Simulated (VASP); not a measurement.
A run of VASP 6.6.1 is set up as follows.

File INCAR:

```
  ALGO = Fast
  EDIFF = 1E-7
  ENCUT = 520
  GGA = PS
  ISIF = 2
  ISMEAR = 0
  ISPIN = 2
  LASPH = True
  LCHARG = False
  LDAU = True
  LDAUJ = 0 0
  LDAUL = 2 -1
  LDAUPRINT = 1
  LDAUTYPE = 2
  LDAUU = 8 0
  LMAXMIX = 4
  LORBIT = 11
  LREAL = False
  LWAVE = False
  MAGMOM = 0.5 0 0
  NELM = 60
  PREC = Accurate
  SIGMA = 0.05
```

KPOINTS

```
k-points
0
Gamma
  5 5 5
```

File POSCAR:

```
Te2Pt
1.0
    0.0000000000      3.3494736800      3.3494736800
    3.3494736800      0.0000000000      3.3494736800
    3.3494736800      3.3494736800      0.0000000000
Pt Te
1 2
Direct
    0.0000000000      0.0000000000      0.0000000000
    0.2500000000      0.2500000000      0.2500000000
    0.7500000000      0.7500000000      0.7500000000
```

Potentials or basis: VASP PAW PBE potentials, release 64 (Pt, Te).

Launch:

```bash
$ cat potpaw_PBE.64/Pt/POTCAR potpaw_PBE.64/Te/POTCAR > POTCAR
$ mpirun -np 1 vasp_std > vasp.out
```

**Question.** What does it give for the net moment?

**Answer.** 0.00 μB per cell.

**Question.** Estimate the band gap on the k mesh.

**Answer.** None (metal or under the smearing width).

**Question.** What does it give for the pressure?

**Answer.** -5.2 GPa.

Eigenvalues of the final occupation matrices:
```tsv
site	spin	trace	eigenvalues
site 1 d	1	4.62	0.91 0.91 0.91 0.95 0.95
site 1 d	2	4.62	0.91 0.91 0.91 0.95 0.95
```

Caveat: the PAW data sets were made with another functional, which shifts forces and pressure a little; the U is typed as a test and isn't derived for this compound. The run has no spin-orbit coupling, so splittings on Pt, Te are missing.

Cost: the PBEsol+U single point behind this (3 atoms in its input) took 48 s of wall time on one MPI rank of Intel Xeon Platinum 8488C (Sapphire Rapids). The host was shared with other jobs, which can slow a run.
